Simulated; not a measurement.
An unnamed-code input:

```yaml
crystal:
  lattice:
    - [3.7445808651, 0.0, 0.0]
    - [-1.8722904326, 3.2429021557, 0.0]
    - [0.0, 0.0, 6.1144825519]
  atoms:
    - { symbol: Na, position: [0.3333333333, 0.6666666667, 0.25] }
    - { symbol: Na, position: [0.6666666667, 0.3333333333, 0.75] }
hamiltonian:
  xc: hse06
  pseudopotentials:
    kind: paw
    paw:
      Na: "pseudopotentials/Na.paw"
basis:
  ecutwfc: 420
  fft_grid_basis: typed
kpoints:
  mp_grid: { grid: [5, 5, 3], shift: [0, 0, 0] }
magnetization:
  spin_polarized: false
scf:
  occupations: { method: fermi_dirac, width: 0.1 }
```

and its output:

```
Engine: dft, aarch64-unknown-linux-gnu
Pseudopotentials: kind: paw
Pseudopotential: Na, paw, valence charge 9, recommended cutoff 420 eV (normal) 
Functional definition: HSE06
  parameter a = 0.25
  parameter omega = 0.11/bohr
  exchange = pbe_x - a*pbe_x_sr(omega) + a*exact_x_sr(omega)
  correlation = pbe_c
Crystal: 2 atoms, lattice volume = 74.250 Å³
Basis set: ecut = 420 eV, 1449 PW (Γ)
Bands: 13, of which v1, the nominal top of the filled ones, is band 9 counted from 1 (8 counted from 0)
Symmetry: 24 space group operations
Space group: P63/mmc (ITA 194), of the structure as read, at distance tolerance 4.2e-5 Å
k-points: 10 of 75
Non-local potential: Na, projectors of the file, l = 0: 3, l = 1: 2, l = 2: 1
PAW form: soft (Blöchl's): semilocal exchange-correlation on the pseudo side does not see the compensation charge
PAW frozen core: Na, regenerated for the run's functional, and the local potential with it (the file was generated under x = pbe(κ = 0.804, μ = 0.2195149727645171), c = pbe(β = 0.06672455060314922))
PAW one-centre angular grid: Na, 110 points (default); XC on 96 Gauss nodes
Initial density: superposition of atomic densities (neutral atoms: chi_scale 0, normalization atom), corrected by the library's trained network
Initial wavefunctions: pseudopotential atomic-orbital guess
Functional: x = pbe(κ = 0.804, μ = 0.2195149727645171), c = pbe(β = 0.06672455060314922), warm-up for x = pbe(κ = 0.804, μ = 0.2195149727645171) + 0.25 (exact − pbe) at short range (hse, ω = 0.20786987370883472 Å⁻¹), c = pbe(β = 0.06672455060314922); HSE06 as pw.x's `hse` composes it (authors' and Libxc's form: `xc: wpbeh`)
SCF iter   1: F=—  HF=-2972.909856 eV  |F-HF|=—  |Δ(HF+E_count)|=         —  Δρ=3.38e-4  dr2=7.46e-5  ethr=1.77e-3  ⟨swp⟩=11.9  Hψ=640  notcnv=0
SCF iter   2: F=—  HF=-2972.910140 eV  |F-HF|=—  |Δ(HF+E_count)|=   2.85e-4  Δρ=1.41e-4  dr2=1.78e-5  ethr=4.15e-7  ⟨swp⟩=4.0  Hψ=359  notcnv=0  defer=1
iter 3 solved again at ethr=2.72e-9 eV; its pass at ethr=9.91e-8 eV (dr2=4.89e-7 eV) is discarded
SCF iter   3: F=—  HF=-2972.910197 eV  |F-HF|=—  |Δ(HF+E_count)|=   5.69e-5  Δρ=3.11e-5  dr2=4.52e-7  ethr=2.72e-9  ⟨swp⟩=3.0  Hψ=512  notcnv=0  defer=1
SCF iter   4: F=—  HF=-2972.910197 eV  |F-HF|=—  |Δ(HF+E_count)|=   2.17e-7  Δρ=3.40e-6  dr2=3.72e-9  ethr=2.51e-9  ⟨swp⟩=3.1  Hψ=329  notcnv=0  defer=1
SCF iter   5: F=-2972.910197 eV  HF=-2972.910197 eV  |F-HF|=9.55e-12  |Δ(HF+E_count)|=   1.15e-9  Δρ=4.81e-7  dr2=3.12e-11  ethr=2.07e-11  ⟨swp⟩=3.1  Hψ=249  notcnv=0
SCF 1 converged in 5 iterations: F = -2972.910197 eV  dr2 = 3.12e-11
Initial density: handed on by an earlier stage of this run
Initial wavefunctions: those handed on with the density
Functional: x = pbe(κ = 0.804, μ = 0.2195149727645171) + 0.25 (exact − pbe) at short range (hse, ω = 0.20786987370883472 Å⁻¹), c = pbe(β = 0.06672455060314922); HSE06 as pw.x's `hse` composes it (authors' and Libxc's form: `xc: wpbeh`)
Exchange kernel: α = 0.2500, screened, ω = 0.2079 Å⁻¹, Wigner–Seitz truncation, v(0) = 1042.7017 eV·Å³, q-mesh 5×5×3, nearest image of the exchange supercell L = 18.34 Å, pair-density grid 18×18×30, without the augmentation charges, whose exchange is taken in its separable form by FFT convolution over the k-point mesh (sized by the pseudopotential files, 24×24×45 at the most), smooth part of the exact exchange by density-matrix convolution
Frozen-core exchange: fock
iter 1 solved again at ethr=4.96e-5 eV; its pass at ethr=1.00e-1 eV (dr2=8.93e-3 eV) is discarded
SCF iter   1: F=—  HF=-2973.192246 eV  |F-HF|=—  |Δ(HF+E_count)|=         —  Δρ=4.87e-3  dr2=9.15e-3  ethr=4.96e-5  ⟨swp⟩=3.5  Hψ=597  notcnv=0
SCF iter   2: F=—  HF=-2973.185941 eV  |F-HF|=—  |Δ(HF+E_count)|=   6.31e-3  Δρ=7.21e-4  dr2=3.53e-4  ethr=4.62e-5  ⟨swp⟩=3.0  Hψ=307  notcnv=0
SCF iter   3: F=—  HF=-2973.187559 eV  |F-HF|=—  |Δ(HF+E_count)|=   1.62e-3  Δρ=5.05e-4  dr2=1.05e-4  ethr=1.23e-6  ⟨swp⟩=3.3  Hψ=328  notcnv=0
SCF iter   4: F=—  HF=-2973.187510 eV  |F-HF|=—  |Δ(HF+E_count)|=   4.93e-5  Δρ=8.21e-5  dr2=3.04e-6  ethr=5.69e-7  ⟨swp⟩=3.0  Hψ=307  notcnv=0
SCF iter   5: F=-2973.187511 eV  HF=-2973.187511 eV  |F-HF|=3.63e-9  |Δ(HF+E_count)|=   8.47e-7  Δρ=3.13e-6  dr2=3.77e-7  ethr=1.48e-8  ⟨swp⟩=3.2  Hψ=279  notcnv=0  defer=3
SCF 2 stopped early in 5 iterations: F = -2973.187511 eV  dr2 = 3.77e-7
hybrid outer 1: dexx = +1.583e-3 eV, tail = 1.12e-5 eV
Exchange kernel: α = 0.2500, screened, ω = 0.2079 Å⁻¹, Wigner–Seitz truncation, v(0) = 1042.7017 eV·Å³, q-mesh 5×5×3, nearest image of the exchange supercell L = 18.34 Å, pair-density grid 18×18×30, without the augmentation charges, whose exchange is taken in its separable form by FFT convolution over the k-point mesh (sized by the pseudopotential files, 24×24×45 at the most), smooth part of the exact exchange by density-matrix convolution
Frozen-core exchange: fock
SCF iter   1: F=—  HF=-2973.187357 eV  |F-HF|=—  |Δ(HF+E_count)|=         —  Δρ=5.21e-5  dr2=9.14e-7  ethr=3.12e-7  ⟨swp⟩=5.3  Hψ=316  notcnv=0
iter 2 solved again at ethr=3.13e-11 eV; its pass at ethr=4.77e-9 eV (dr2=5.63e-9 eV) is discarded
SCF iter   2: F=-2973.187357 eV  HF=-2973.187357 eV  |F-HF|=8.21e-9  |Δ(HF+E_count)|=   4.46e-7  Δρ=5.10e-6  dr2=5.82e-8  ethr=3.13e-11  ⟨swp⟩=2.6  Hψ=587  notcnv=0  defer=4
SCF 3 converged in 2 iterations: F = -2973.187357 eV  dr2 = 5.82e-8
hybrid outer 2: dexx = +8.813e-8 eV, tail = 1.42e-7 eV, Δε = 2.81e-3 eV (about 4.60e-4 eV left of the loop's levels)
hybrid SCF converged: 2 outer / 7 inner (+5 warm-up), last move |dexx| = 8.81e-8 eV, tail = 1.42e-7 eV
Stability not checked: this state was not tested for a lower state beside it, because the functional holds exact exchange (a hybrid, or Hartree-Fock), whose exchange loop this test does not read (fock_operator; see scf.lower_state_search)
Free energy (F): -2973.187357 eV
Frozen-core exchange: fock
Harris-Foulkes:  -2973.187357 eV  (|F-HF|=8.21e-9)
Internal energy: -2973.165865 eV  (E = F + TS)
E sigma→0 (E₀):  -2973.176611 eV
Entropy (-TS):   -0.021492 eV (-10.746 meV/atom)
Fermi energy:    1.939009 eV
--- Per-component energies (eV) ---
  E_band       = -536.716572
  E_kinetic    = 240.976496
  E_local      = -2891.186800  (includes V_loc(G=0)·N_el)
  E_nonlocal   = 230.619675
  E_hartree    = 1059.440710
  E_xc         = -61.980527
  E_vxc        = -78.808723  (∫ρ·V_xc dr)
  E_exx        = -85.016387  (= α·E_x^exact, valence–valence)
  E_paw        = -456.147463  (= ΣΔE_a)
  E_vpaw       = 12.837640  (= ΣTr[D̂ρ^β])
  E_aug_tail   = -0.000058  (compensation charges beyond the density's cutoff)
  E_ewald      = -1009.803688
  E_core_change = -0.067824  (= ΣΔE_core)
  E_smearing   = -0.021492  (= −TS)
  E_closure    = 0.000000  (closes the sum)
  Σ components = -2973.187357   (vs F -2973.187357, Δ=0.00e0)
--- Band table (eV; the first three rows and the last of 10) ---
  k-point 0: bands = ["-55.9538", "-55.9521", "-26.1316", "-26.1030", "-26.1030", "-26.0989", "-26.0989", "-26.0987", "-2.1102", "2.3618", "2.8677", "12.2502"]
  k-point 1: bands = ["-55.9534", "-55.9526", "-26.1235", "-26.1070", "-26.1020", "-26.1020", "-26.0999", "-26.0999", "-1.5578", "0.0625", "5.8644", "9.6936"]
  k-point 2: bands = ["-55.9533", "-55.9519", "-26.1274", "-26.1116", "-26.1075", "-26.1056", "-26.1002", "-26.1002", "-1.4045", "2.9507", "3.4846", "7.9077"]
  k-point 9: bands = ["-55.9519", "-55.9517", "-26.1274", "-26.1250", "-26.1158", "-26.1117", "-26.1071", "-26.1045", "2.9223", "3.1007", "4.4123", "4.5239"]
  guard bands above this table: 1 of the run's 13 bands, where the rule asks 2: the bands that hold charge and the lowest empty level above them stay in the table. The solve was not asked for them (output.publish_guard_bands: true or output.eigenvalues: true publishes all)
```

Command:

```sh
dft run input.yaml --threads 4 --pin off --max-ram 8192MiB --backend cpu --events-out ev --progress --plain --runs-dir out
```

On 4 threads of Arm Neoverse V2 (shared host) this took about 3.1 s of wall time and 9.9 s of CPU time, with 0.73 GiB at the peak.
